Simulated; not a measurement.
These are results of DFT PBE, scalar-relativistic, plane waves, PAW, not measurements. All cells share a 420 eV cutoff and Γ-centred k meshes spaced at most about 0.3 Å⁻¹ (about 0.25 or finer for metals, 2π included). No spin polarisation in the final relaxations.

These are static total energies at zero pressure. All come from trial cells, and lower structures may exist.

Question: Order these relaxed structures of Al₂B₂N by energy, lowest first, with the energy over the lowest of them.
1.

```
Al B N
1.0
     2.97655    0.00000    0.00000
    -1.48828    2.57777    0.00000
     0.00000    0.00000    5.91518
Al B N
2 2 1
Direct
  0.33333 0.66667 0.80416
  0.66667 0.33333 0.19584
  0.33333 0.66667 0.46167
  0.66667 0.33333 0.53833
  0.00000 0.00000 0.00000
```

2.

```
Al B N
1.0
    -1.92874    1.92874    5.09455
     1.92874   -1.92874    5.09455
     1.92874    1.92874   -5.09455
Al B N
2 2 1
Direct
  0.75000 0.25000 0.50000
  0.25000 0.75000 0.50000
  0.36660 0.36660 0.00000
  0.63340 0.63340 0.00000
  0.50000 0.50000 0.00000
```

3.

```
Al B N
1.0
     4.09913    0.00000    0.00000
    -1.34152    4.38601    0.00000
    -0.57031   -1.97043    6.95102
Al B N
4 4 2
Direct
  0.55565 0.30210 0.78272
  0.07494 0.16574 0.33531
  0.89202 0.78092 0.60312
  0.42853 0.71696 0.18990
  0.08156 0.48432 0.73844
  0.59606 0.30252 0.26817
  0.45589 0.81928 0.78622
  0.91303 0.60812 0.27560
  0.13404 0.20053 0.60137
  0.36829 0.61951 0.91915
```

4.

```
Al B N
1.0
     2.58109    0.00000    0.00000
    -1.29054    2.23529    0.00000
     0.00000    0.00000   12.44037
Al B N
2 2 1
Direct
  0.00000 0.00000 0.94665
  0.66667 0.33333 0.65496
  0.66667 0.33333 0.29880
  0.33333 0.66667 0.80080
  0.33333 0.66667 0.29880
```

Answer: 1 (0 meV/atom), 3 (326 meV/atom), 4 (368 meV/atom), 2 (446 meV/atom). Forms: 1 P-3m1; 3 P1; 4 P3m1; 2 I4/mmm. Counting B or N atoms around Al (for each partner element, those within 1.25 times its shortest distance or 1.15 times the sum of covalent radii, where it is the nearest in units of that sum or under 1.3; a slash parts the counts of unlike sites): cell 1 has Al 7; cell 3 has Al 5/6; cell 4 has Al 3; cell 2 has Al 4. Cell 1 holds B–B nets (shortest 1.78 Å); cell 3 holds B–B pairs (shortest 1.59 Å) (bonds between like non-metal atoms; other contacts aren't counted).

No dispersion correction is applied, so the spacing and binding between layers, chains or molecules are poorly described (P3m1), and this can change margins and order among such cells. With atoms moved at random, P-3m1 came back. Other cells relaxed within their symmetry can be saddle points. Some types were kept out of the candidates beforehand, so the set may lack a known form.

Timing: 4 of the runs behind this (PBE cell relaxation; inputs of 5 to 10 atoms) needed 9.6 s to 14 min of wall time each, on one thread of Intel Xeon 6975P-C (Granite Rapids). Launch command: `dft run input.yaml --threads 1 --pin off --max-ram 2560MiB --backend cpu --events-out ev --progress --plain --runs-dir out`. The hosts were shared, and the program was a development build.
